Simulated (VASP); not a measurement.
Wanted: the native input for a VASP 6.6.1 run.

- Task: single point
- Functional: PBE
- Potentials or basis: VASP PAW PBE potentials, release 64 (Sn_d, Ge_d)
- Cutoff: 520 eV
- k mesh: 12 × 12 × 12
- Occupations: fermi-dirac, width 0.15 eV
- Spin: no spin polarisation
- Dipole correction: no
- Further INCAR settings: ALGO = Normal; EDIFF = 1e-06; NBANDS = 21

The structure of SnGe lies in POSCAR:

```
SnGe
1.0
    0.0000000000      2.9180000000      2.9180000000
    2.9180000000      0.0000000000      2.9180000000
    2.9180000000      2.9180000000      0.0000000000
Sn Ge
1 1
Direct
    0.0000000000      0.0000000000      0.0000000000
    0.5000000000      0.5000000000      0.5000000000
```

The cell comes from a database or a generator and needn't be the stable form of this composition.

These files were run (other wordings do the same):

INCAR

```
SYSTEM = SnGe
  PREC = Accurate
  ENCUT = 520
  EDIFF = 1E-6
  ISMEAR = -1
  SIGMA = 0.15
  LREAL = .False.
  LASPH = .True.
  NELM = 100
  ALGO = Normal
  ISIF = 2
  LWAVE = .False.
  LCHARG = .False.
  GGA = PE
  NBANDS = 21
```

KPOINTS

```
Automatic mesh
0
Gamma
  12 12 12
  0 0 0
```

Potentials or basis: VASP PAW PBE potentials, release 64 (Sn_d, Ge_d).

The run is started by

```bash
$ cat potpaw_PBE.64/Sn_d/POTCAR potpaw_PBE.64/Ge_d/POTCAR > POTCAR
$ mpirun -np 1 vasp_std > vasp.out
```

Results of the run:

```yaml
Pressure: -0.9 GPa
Band_gap_on_the_k_mesh: none (metal or under the smearing width)
```

Wall time 50 s on 1 thread of Intel(R) Xeon(R) Platinum 8488C (Sapphire Rapids) (shared host), peak memory 0.22 GiB.
